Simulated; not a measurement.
Na₄ICl₃, before and after

The cell of Na₄ICl₃ is invented: species swapped into a database cell of VAg3O4 (I-42m, No. 121), with I on the V sites, Cl on the Ag sites and Na on the O sites. Lengths were set from tabulated atomic sizes, so they are only a guess.

POSCAR.start

```
Na I Cl
1.0
    -3.08224    3.08224    6.08035
     3.08224   -3.08224    6.08035
     3.08224    3.08224   -6.08035
Na I Cl
4 1 3
Cartesian
  -1.8384 1.8384 4.8417
  1.8384 1.8384 7.3190
  1.2439 1.2439 1.2387
  1.8384 -1.8384 4.8417
  0.0000 0.0000 0.0000
  0.0000 3.0822 3.0402
  0.0000 0.0000 6.0803
  3.0822 0.0000 3.0402
```

All numbers below come from an electronic-structure code, DFT PBE, scalar-relativistic, plane waves, PAW. Cutoff 420 eV, Gaussian smearing, Γ-centred meshes. Cell and atoms relax first on a coarse mesh, the cell is then made exact in the group found at 0.06 to 0.08 Å, and last on a converged mesh; the steps can't lower the symmetry of their start. No spin polarisation.

POSCAR.end

```
Na I Cl
1.0
    -3.26464    3.26464    6.34009
     3.26464   -3.26464    6.34009
     3.26464    3.26464   -6.34009
Na I Cl
4 1 3
Cartesian
  -1.4785 1.4785 4.6212
  1.4785 1.4785 8.0590
  1.7861 1.7861 1.7189
  1.4785 -1.4785 4.6212
  0.0000 0.0000 0.0000
  0.0000 3.2646 3.1700
  0.0000 0.0000 6.3401
  3.2646 0.0000 3.1700
```

The symmetry stays I-42m (No. 121). The volume per atom grows by 17.0 %, from 28.9 to 33.8 Å³. The shortest distance goes from 2.15 Å (Na–I) to 2.71 Å (Na–Cl). The end is written in a standard setting, so origin, axes and order of atoms can differ from the start's.

```json
{"Volume per atom": "33.79 Å³", "Density": "2.00 g/cm³", "Formation energy": "−1.636 eV/atom", "Gap on the 6×6×6 mesh of the 8-atom cell": "3.96 eV"}
```

The zero of energy is the elements' standard structures at the same level (Cl₂ as a molecule); no fitted shifts are applied.

The last run used Gaussian smearing of 0.02 eV. Spin–orbit coupling, which can matter for I, is left out. Kohn–Sham gaps at this level usually fall short of measured ones. The missing spin–orbit coupling can work the other way here. The reference form of I is held partly by dispersion forces, which this level lacks. Symmetry constrained the relaxation, so the result can be a saddle point. Another cell of the same search, in Cmmm, lies 37 meV/atom lower, so this cell isn't the stable form at this level.

Run times: 3 of the runs behind this (PBE cell relaxation; inputs of 8 atoms) took 2.1 to 5.4 min of wall time each, on one thread of AMD EPYC (Zen 3). Launch command: `dft run input.yaml --threads 1 --pin off --max-ram 2560MiB --backend cpu --events-out ev --progress --plain --runs-dir out`. The hosts were shared, so the times are rough. The program was a development build.
